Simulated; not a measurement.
ZrAu2 from its elements: all-electron against pseudopotential results

```yaml
crystal:
  lattice:
    - [-1.79777, 1.79777, 4.42571]
    - [1.79777, -1.79777, 4.42571]
    - [1.79777, 1.79777, -4.42571]
  atoms:
    - { symbol: Zr, position: [0.00000, 0.00000, 0.00000] }
    - { symbol: Au, position: [0.66795, 0.66795, 0.00000] }
    - { symbol: Au, position: [0.33205, 0.33205, 0.00000] }
```

The cell comes from a relaxation on PAW files under the same functional, begun from a database entry that needn't be the ground state.

Level of theory: DFT with PBE, scalar-relativistic, in the program; a Γ-centred 14×14×14 k mesh, Fermi–Dirac smearing of 0.05 eV, no spin polarisation. LAPW: all electrons, basis error target 0.5 meV/atom; PAW: frozen-core files, cutoff 420 eV.

The elements are taken as Au fcc, Zr hcp, each relaxed on PAW files under the same functional and computed by the same method as the compound; zero-point and thermal terms are left out.

Spin–orbit coupling is left out, which matters for the heavy atoms.

(1) What is the formation energy by LAPW, and how far do the other methods lie from it?

(2) Give the LAPW value for one formula unit in kJ/mol.

(3) How does the cell move when LAPW relaxes it further?

Answers

(1) -0.609 eV/atom; PAW +0.7 meV/atom. The compound is bound against these elements; other compounds of the system weren't compared.

(2) -0.609 eV/atom × 3 atoms × 96.485 kJ/(mol·eV) = -176.3 kJ/mol, at zero temperature and without zero-point motion.

(3) It takes no step: the LAPW pressure of -0.02 GPa and the forces already lie within the run's tolerances.

Timing: 3 timed runs behind this (inputs of 3 atoms) needed 17 s to 5.9 min of wall time each, on one thread of Intel Xeon Platinum 8223CL (Skylake/Cascade Lake). Launch command: `dft run input.yaml --threads 1 --pin off --max-ram 3072MiB --backend cpu --events-out ev --progress --plain --runs-dir out`. The hosts were shared, and the program was a development build.
